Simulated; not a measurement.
Computed with DFT PBE, scalar-relativistic, plane waves, PAW. All cells share a 420 eV cutoff and Γ-centred k meshes spaced at most about 0.3 Å⁻¹ (about 0.25 or finer for metals, 2π included). No spin polarisation.

Each guess is relaxed in cell and atoms at zero pressure, on a coarse mesh first where it starts far from rest and then on a converged one. The steps can't lower the symmetry of the start, but it can rise. Energies are static (0 K, no zero-point motion).

Two unrelaxed guesses for La3AsPt2:

A.

```
La As Pt
1.0
     4.75306    0.00000    0.00000
     0.00000    4.75306    0.00000
     0.00000    0.00000    8.16493
La As Pt
3 1 2
Direct
  0.50000 0.50000 0.50000
  0.00000 0.00000 0.50000
  0.00000 0.00000 0.00000
  0.50000 0.50000 0.00000
  0.00000 0.50000 0.00000
  0.50000 0.00000 0.00000
```

B.

```
La As Pt
1.0
     4.59292    0.00000    0.00000
    -2.29646    3.97759    0.00000
     0.00000    0.00000    9.02192
La As Pt
3 1 2
Direct
  0.66667 0.33333 0.50000
  0.00000 0.00000 0.00000
  0.00000 0.00000 0.50000
  0.66667 0.33333 0.00000
  0.33333 0.66667 0.24782
  0.33333 0.66667 0.75218
```

**Question.** Which guess leads to the lower structure, and by how much?

**Answer.** B ends lower, by 287 meV/atom. A: P4/mmm at 30.7 Å³/atom → P4/mmm at 28.4 Å³/atom; B: P-6m2 at 27.5 Å³/atom → P-6m2 at 24.0 Å³/atom. Counting La or Pt atoms around As (for each partner element, those within 1.25 times its shortest distance or 1.15 times the sum of covalent radii, where it is the nearest in units of that sum or under 1.3; a plus sign parts groups by distance over the sum of covalent radii), the end of A has As 2+4 and the end of B has As 5. End of A. Conventional cell: a = 5.369 Å, c = 5.917 Å. La on its first site is surrounded by 2 As at 2.96 Å, 4 La at 3.80 Å and 8 Pt at 3.99 Å; As has 4 Pt at 2.68 Å and 2 La at 2.96 Å; Pt has 2 As at 2.68 Å and 2 La at 2.68 Å; 2 more sites not described. End of B. Conventional cell: a = 5.114 Å, c = 6.355 Å. La on its first site has 3 La at 2.95 Å, 2 As at 3.18 Å, 6 Pt at 3.28 Å and 6 La at 4.34 Å; around As lie 3 La at 2.95 Å, 2 La at 3.18 Å and 6 Pt at 3.43 Å; Pt is surrounded by 1 Pt at 2.84 Å, 9 La at 3.28–3.43 Å, 3 As at 3.43 Å and 1 Pt at 3.51 Å; 2 more sites not described.

Ends held by symmetry can be saddle points. Neither end is the lowest form computed: that has space group I4/mmm (No. 139) and lies 232 meV/atom below the better end. Spin–orbit coupling, which can matter for Pt, is left out. Some types were kept out of the candidates beforehand, so the set may lack a known form.
